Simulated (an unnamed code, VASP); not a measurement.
# One calculation of GaP, two programs

File INCAR:

```
SYSTEM = GaP
PREC = Accurate
ENCUT = 520
EDIFF = 1E-7
ISMEAR = 0
SIGMA = 0.02
LREAL = .FALSE.
LASPH = .TRUE.
NELM = 100
ALGO = Fast
ISIF = 2
LWAVE = .FALSE.
LCHARG = .FALSE.
LDIPOL = .TRUE.
IDIPOL = 3
DIPOL = 0.5 0.5 0.500
GGA = PE
IVDW = 12
IBRION = 2
NSW = 70
EDIFFG = -0.01
```

File KPOINTS:

```
Automatic mesh
0
G
  12 12 1
  0 0 0
```

Contents of POSCAR:

```
GaP
1.0
    3.8812559077      0.0000000000      0.0000000000
   -1.9406279538      3.3612662146      0.0000000000
    0.0000000000      0.0000000000     34.1806040247
Ga P
2 2
Selective dynamics
Direct
    0.3333333333      0.6666666667      0.4517270087  F F T
    0.0000000000      0.0000000000      0.5598336707  F F T
    0.6666666667      0.3333333333      0.4401663293  T T T
    0.3333333333      0.6666666667      0.5482729913  T T T
```

Input for the unnamed code:

```yaml
crystal:
  lattice:
    - [3.8812559077, 0.0, 0.0]
    - [-1.9406279538, 3.3612662146, 0.0]
    - [0.0, 0.0, 34.1806040247]
  atoms:
    - { symbol: Ga, position: [0.3333333333, 0.6666666667, 0.4517270087] }
    - { symbol: P, position: [0.6666666667, 0.3333333333, 0.4401663293] }
    - { symbol: Ga, position: [0.0, 0.0, 0.5598336707] }
    - { symbol: P, position: [0.3333333333, 0.6666666667, 0.5482729913] }
  periodic: [true, true, false]
basis:
  ecutwfc: 420
kpoints:
  mp_grid: { grid: [12, 12, 1] }
  band_path:
    path:
      - [0, 0, 0]
      - [0.5, 0, 0]
      - [0.3333333333333, 0.3333333333333, 0]
      - [0, 0, 0]
    npoints: 8
hamiltonian:
  xc: pbe
  dispersion: d3bj
scf:
  occupations: { method: gaussian, width: 0.02 }
output:
  forces: true
  stress: true
  eigenvalues: true
  write_density: true
  write_potential: true
  elf: true
  volumetric_format: npy
relax:
  adjacent_minimum: "off"
  f_tol: 0.01
  max_steps: 50
  constraints: [{ sites: [0, 2], fix: xy }]
```

Alike in both runs: task relaxation of the atoms; functional PBE; dispersion D3(BJ); k mesh 12 × 12 × 1; occupations gaussian, width 0.02 eV; no spin polarisation.

|  | VASP | unnamed code |
| --- | --- | --- |
| version | VASP 6.6.1 | unnamed code |
| potentials or method | VASP PAW PBE potentials, release 64 (Ga_d, P) | scalar-relativistic, plane waves, PAW |
| plane-wave cutoff (eV) | 520 | 420 |
| valence electrons in the cell | 36 | 36 |

```csv
,VASP,unnamed code,unnamed code less VASP
"gap on the k mesh at the Fermi level, each at its own relaxed structure (eV)",0.72,0.72,-0.005
energy change over the relaxation (meV/atom),-31,-31,-0.1
```

The unnamed code warned: «stress_scf_threshold_loose».

PBE gaps usually lie below the measured ones, often by a third to a half.

Cost of the runs:

- unnamed code: 47 s of wall time on 1 thread of an AMD EPYC 9R45 (Zen 5), started by `dft run input.yaml --threads 1 --pin off --max-ram 2560MiB --backend cpu --events-out ev --progress --plain --runs-dir out`.

Each run was timed once on a host shared with other jobs, which can slow it. The unnamed code's time covers its whole relaxation, of 6 steps. The unnamed code was a development build. These times show the scale of the cost.
